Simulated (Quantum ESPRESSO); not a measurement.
The system is HfGe.

```xyz
2
Lattice="3.5958 0.0000 0.0000 0.0000 3.5958 0.0000 0.0000 0.0000 3.5958" Properties=species:S:1:pos:R:3 pbc="T T T"
Hf    0.0000    0.0000    0.0000
Ge    1.7979    1.7979    1.7979
```

The cell was built by a generator and needn't be a form met in nature.

```yaml
Program: Quantum ESPRESSO 7.5
Task: phonons
Functional: vdW-DF-cx
Potentials_or_basis: GBRV 1.5 PBE
Cutoff: 612 eV
Density_cutoff: 4898 eV
k_mesh: 5 × 5 × 5
Occupations: cold, width 0.2 eV
Spin: no spin polarisation
Mixing_beta: 0.5
Most_SCF_iterations: 120
SCF_threshold: 4e-10 Ry
```

The cell and the atoms were relaxed first, to 18.08 Å³/atom (a = 3.307 Å, b = 3.307 Å, c = 3.307 Å, α = 90.00°, β = 90.00°, γ = 90.00°), and the response was taken there.

Question: Where do the zone-centre optical modes lie?

Answer: T1u at 157 cm⁻¹ (IR).

Optical modes at Γ, degenerate ones joined:
| cm⁻¹ | components | symmetry | active in |
| --- | --- | --- | --- |
| 157 | 3 | T1u | IR |

Caveat: the k mesh is coarse; the mesh is thin for the phonons of a metal; the potentials were made for another functional, which shifts forces and pressure; the volume moved by over 15 % at a fixed basis, so the end points are rough; before the sum rule the acoustic modes lie tens of cm⁻¹ from zero, a sign that the density grid also shifts the optical modes.

Cost: the vdW-DF-cx phonon run behind this took 8.2 min of wall time on one thread of Arm Neoverse V1. The host was shared, so the time is rough.
